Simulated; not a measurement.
Theory: DFT PBE, scalar-relativistic, plane waves, PAW. Each cell gets a short relaxation within its symmetry: 420 eV, a coarse mesh through Γ, smearing of 0.2 eV, at most 16 steps to 0.08 eV/Å and 0.8 GPa. No spin polarisation. Energies are free energies per atom, good to about 0.1 eV/atom between metallic cells, end volumes are rough, and groups of ends are read at 0.1 Å.

Two trial cells of SiTe7, not yet relaxed:

A.

```cif
data_structure
_symmetry_space_group_name_H-M 'Pmmm'
_symmetry_Int_Tables_number 47
_cell_length_a 5.3777
_cell_length_b 5.5890
_cell_length_c 9.6785
_cell_angle_alpha 90.000
_cell_angle_beta 90.000
_cell_angle_gamma 90.000
_cell_volume 290.90
loop_
_atom_site_label
_atom_site_type_symbol
_atom_site_symmetry_multiplicity
_atom_site_Wyckoff_symbol
_atom_site_fract_x
_atom_site_fract_y
_atom_site_fract_z
_atom_site_occupancy
Si1 Si 1 c 0.00000 0.00000 0.50000 1
Te1 Te 1 h 0.50000 0.50000 0.50000 1
Te2 Te 4 x 0.78588 0.50000 0.69405 1
Te3 Te 1 a 0.00000 0.00000 0.00000 1
Te4 Te 1 e 0.00000 0.50000 0.00000 1
```

B.

```cif
data_structure
_symmetry_space_group_name_H-M 'P4mm'
_symmetry_Int_Tables_number 99
_cell_length_a 7.4830
_cell_length_b 7.4830
_cell_length_c 4.4293
_cell_angle_alpha 90.000
_cell_angle_beta 90.000
_cell_angle_gamma 90.000
_cell_volume 248.02
loop_
_atom_site_label
_atom_site_type_symbol
_atom_site_symmetry_multiplicity
_atom_site_Wyckoff_symbol
_atom_site_fract_x
_atom_site_fract_y
_atom_site_fract_z
_atom_site_occupancy
Si1 Si 1 a 0.00000 0.00000 0.37014 1
Te1 Te 4 d 0.20566 0.20566 0.46950 1
Te2 Te 1 b 0.50000 0.50000 0.77031 1
Te3 Te 2 c 0.50000 0.00000 0.58594 1
```

Problem. Compare their energies before and after the relaxation.

Solution. As given, B is lower by 0.77 eV/atom. Relaxed, B is lower by 0.49 eV/atom, so the order holds. A goes from Pmmm at 36.4 Å³/atom to Pmmm at 45.1 Å³/atom and gains 1.24 eV/atom. B goes from P4mm at 31.0 Å³/atom to P4mm at 37.8 Å³/atom and gains 0.97 eV/atom. The closest pair in A goes from Te–Te at 2.30 Å to Te–Te at 2.74 Å. The closest pair in B goes from Si–Te at 2.22 Å to Si–Te at 2.75 Å. At the end: counting Te atoms around Si (those within 1.25 times the shortest such distance or 1.15 times the sum of covalent radii, 1.27 where that leaves under three; the shortest distance is added where it exceeds 1.18 times the sum of covalent radii), A has Si 12 from 3.9 Å and B has Si 4. A holds Te–Te chains (shortest 2.74 Å); B holds Te–Te nets (shortest 2.99 Å).

Weakly bound directions are ill-defined at this level, which has no dispersion term (P4mm), and this can change margins and order among such cells. These runs have no spin–orbit coupling, which can matter for Te.

Run times: of two of the runs behind this (PBE cell relaxation; inputs of 8 atoms), the shorter took 1.7 min of wall time and the longer 1.9 min, on one thread of Intel Xeon Platinum 8259CL (Skylake/Cascade Lake). Launch command: `dft run input.yaml --threads 1 --pin off --max-ram 2560MiB --backend cpu --events-out ev --progress --plain --runs-dir out`. The hosts were shared with other jobs. The program was a development build.
